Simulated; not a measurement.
What a trial cell of SiF2 relaxes into

These are results of an electronic-structure code, DFT PBE, scalar-relativistic, plane waves, PAW, not measurements. Cutoff 420 eV, Γ-centred k mesh, Gaussian smearing, no spin polarisation in the final step.

The start puts SiF2 on the Cu2Sb structure type (P4/nmm, No. 129), with Si in place of Sb, F in place of Cu, at a guessed volume.

```yaml
crystal:
  lattice:
    - [3.52467, 0.00000, 0.00000]
    - [0.00000, 3.52467, 0.00000]
    - [0.00000, 0.00000, 5.37795]
  atoms:
    - { symbol: Si, position: [0.00000, 0.50000, 0.70000] }
    - { symbol: Si, position: [0.50000, 0.00000, 0.30000] }
    - { symbol: F, position: [0.00000, 0.00000, 0.00000] }
    - { symbol: F, position: [0.50000, 0.50000, 0.00000] }
    - { symbol: F, position: [0.00000, 0.50000, 0.27000] }
    - { symbol: F, position: [0.50000, 0.00000, 0.73000] }
```

Cell and atoms relax at zero pressure; the relaxation can't lower the symmetry of the start. After a coarse first stage the cell is made exact in the group found at 0.06 Å.

The zero of energy is the elements' standard structures at the same level (F₂ as a molecule); no fitted shifts are applied.

What does it relax into?

It keeps P4/nmm (No. 129), but not the shape of the type it started on. Conventional cell: a = 4.693 Å, c = 5.296 Å. Around Si lie 1 F at 1.61 Å; F on Wyckoff site a (2 atoms of the primitive cell) has 4 Si at 2.35 Å and 4 F at 2.77 Å; around F on Wyckoff site c (2 atoms of the primitive cell) lie 1 Si at 1.61 Å.

```cif
data_structure
_symmetry_space_group_name_H-M 'P4/nmm:1'
_symmetry_Int_Tables_number 129
_cell_length_a 4.6928
_cell_length_b 4.6928
_cell_length_c 5.2960
_cell_angle_alpha 90.000
_cell_angle_beta 90.000
_cell_angle_gamma 90.000
_cell_volume 116.63
loop_
_atom_site_label
_atom_site_type_symbol
_atom_site_symmetry_multiplicity
_atom_site_Wyckoff_symbol
_atom_site_fract_x
_atom_site_fract_y
_atom_site_fract_z
_atom_site_occupancy
Si1 Si 2 c 0.00000 0.50000 0.02510 1
F1 F 2 a 0.00000 0.00000 0.00000 1
F2 F 2 c 0.00000 0.50000 0.72077 1
```

What are its volume, energy, density and gap?

The volume per atom is 19.4 Å³. The density is 1.9 g/cm³ and the energy over the elements is -1.874 eV/atom. The gap on the 6×6×6 mesh is 2.28 eV.

The final run used a 6×6×6 mesh on its 6-atom cell and 0.02 eV smearing. No dispersion correction is applied, so the spacing between layers, chains or molecules is poorly fixed, and with it the volume and density. A later test with randomly moved atoms lowered the energy by 366 meV/atom on a coarse mesh, so it isn't stable against such moves and is likely a saddle point held by symmetry. The steps took about 100 core-seconds in all.

Cost: 6 runs of about 5.8 core-minutes in all, on Intel Xeon 6975P-C (Granite Rapids) (shared hosts).